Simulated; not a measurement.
A single layer of Ta$_{2}$CS$_{2}$ after relaxation (a trial structure of the M2XT2 fcc type):

```yaml
crystal:
  lattice:
    - [3.25784, 0.00000, 0.00000]
    - [-1.62892, 2.82137, 0.00000]
    - [0.00000, 0.00000, 36.32043]
  periodic: [true, true, false]
  atoms:
    - { symbol: Ta, position: [0.33333, 0.66667, 0.50069] }
    - { symbol: Ta, position: [0.66667, 0.33333, 0.43542] }
    - { symbol: C, position: [0.00000, 0.00000, 0.46806] }
    - { symbol: S, position: [0.66667, 0.33333, 0.54549] }
    - { symbol: S, position: [0.33333, 0.66667, 0.39062] }
```

These are results of DFT PBE+D3(BJ), scalar-relativistic, plane waves, PAW, not measurements. Cutoff 420 eV; k points 12×12×1 on the computed 5-atom cell (Γ-centred); Gaussian smearing, width 0.10 eV; no spin polarisation. No periodic images along c.

For the sheet, the band gap on the sampled k points is none (metal) and the work function is 5.34 eV. The bader charges (e) is Ta1 1.84, Ta2 1.84, C3 -1.96, S4 -0.86, S5 -0.86.

Path Γ–M–K–Γ, 16 steps a segment, one row in 4; levels in eV from the Fermi level, bands counted among those of the PAW valence electrons:

| k (1/Å) | point | band 21 | band 22 | band 23 | band 24 | band 25 | band 26 |
| --- | --- | --- | --- | --- | --- | --- | --- |
| 0.000 | Γ | -0.25 | -0.25 | -0.14 | 1.83 | 1.83 | 2.08 |
| 0.278 |  | -0.77 | 0.35 | 0.61 | 1.81 | 2.24 | 2.54 |
| 0.557 |  | -1.68 | 0.93 | 1.26 | 1.83 | 2.71 | 3.04 |
| 0.835 |  | -1.67 | 1.64 | 1.91 | 2.17 | 3.12 | 3.37 |
| 1.113 | M | -1.59 | 1.60 | 2.50 | 3.03 | 3.24 | 3.67 |
| 1.274 |  | -1.32 | 1.88 | 2.29 | 2.74 | 3.41 | 3.66 |
| 1.435 |  | -0.78 | 1.88 | 2.15 | 2.39 | 3.47 | 3.64 |
| 1.596 |  | -0.04 | 1.41 | 1.51 | 2.70 | 3.26 | 3.38 |
| 1.756 | K | 0.88 | 0.88 | 0.92 | 3.05 | 3.05 | 3.20 |
| 2.078 |  | 0.04 | 0.24 | 2.37 | 2.74 | 3.08 | 3.73 |
| 2.399 |  | -0.46 | -0.19 | 2.10 | 2.37 | 2.86 | 3.19 |
| 2.721 |  | -0.55 | 0.01 | 0.89 | 1.95 | 2.25 | 2.65 |
| 3.042 | Γ | -0.25 | -0.25 | -0.14 | 1.83 | 1.83 | 2.08 |

Spin-orbit coupling is left out, which matters for the bands of heavy elements.

Cost: 1 run of about 3.1 core-minutes, on Arm Neoverse N1 (shared hosts).